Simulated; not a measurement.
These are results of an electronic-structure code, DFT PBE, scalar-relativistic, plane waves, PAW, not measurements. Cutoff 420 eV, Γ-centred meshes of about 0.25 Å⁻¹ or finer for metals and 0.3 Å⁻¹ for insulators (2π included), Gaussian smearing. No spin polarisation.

Temperature and zero-point effects are left out.

Two relaxed structures of BiO:

A.

```yaml
crystal:
  lattice:
    - [5.79129, 0.00000, 0.00000]
    - [0.00000, 5.92062, 0.00000]
    - [0.00000, 0.00000, 4.55367]
  atoms:
    - { symbol: Bi, position: [0.25110, 0.98100, 0.25000] }
    - { symbol: Bi, position: [0.74890, 0.48100, 0.25000] }
    - { symbol: Bi, position: [0.74890, 0.01900, 0.75000] }
    - { symbol: Bi, position: [0.25110, 0.51900, 0.75000] }
    - { symbol: O, position: [0.87034, 0.09382, 0.25000] }
    - { symbol: O, position: [0.12966, 0.59382, 0.25000] }
    - { symbol: O, position: [0.12966, 0.90618, 0.75000] }
    - { symbol: O, position: [0.87034, 0.40618, 0.75000] }
```

B.

```yaml
crystal:
  lattice:
    - [3.43653, 0.00000, 0.00000]
    - [0.00000, 3.43653, 0.00000]
    - [0.00000, 0.00000, 3.36897]
  atoms:
    - { symbol: Bi, position: [0.00000, 0.00000, 0.00000] }
    - { symbol: O, position: [0.50000, 0.50000, 0.00000] }
```

Question: Which is lower in energy, and by how much?

Answer: A is lower, by 8 meV/atom. A has space group Pbcm (No. 57), 19.5 Å³/atom and no gap on its mesh; B has space group P4/mmm (No. 123), 19.9 Å³/atom and no gap. In A, Bi has 4 O at 2.30–2.42 Å; around O lie 4 Bi at 2.30–2.42 Å. In B, around Bi lie 4 O at 2.43 Å; O is surrounded by 4 Bi at 2.43 Å. Both come from trial cells of a structure search, whose lowest cell (P-3m1, 21.5 Å³/atom) lies 92 meV/atom below the lower of the two.

For metals, differences of a few meV/atom aren't resolved. Spin–orbit coupling, which can matter for Bi, is left out. In P4/mmm an odd number of electrons in the primitive cell allows no gap without spin; a larger cell or a magnetic state could open one. Cells relaxed within their symmetry can be saddle points. Some types were kept out of the candidates beforehand, so the set may lack a known form.

Time and hardware: 3 of the runs behind this (PBE cell relaxation; inputs of 2 to 12 atoms) needed 42 s to 9 min of wall time each, on one thread of Arm Neoverse V1. Launch command: `dft run input.yaml --threads 1 --pin off --max-ram 2560MiB --backend cpu --events-out ev --progress --plain --runs-dir out`. The hosts were shared, and the program was a development build.
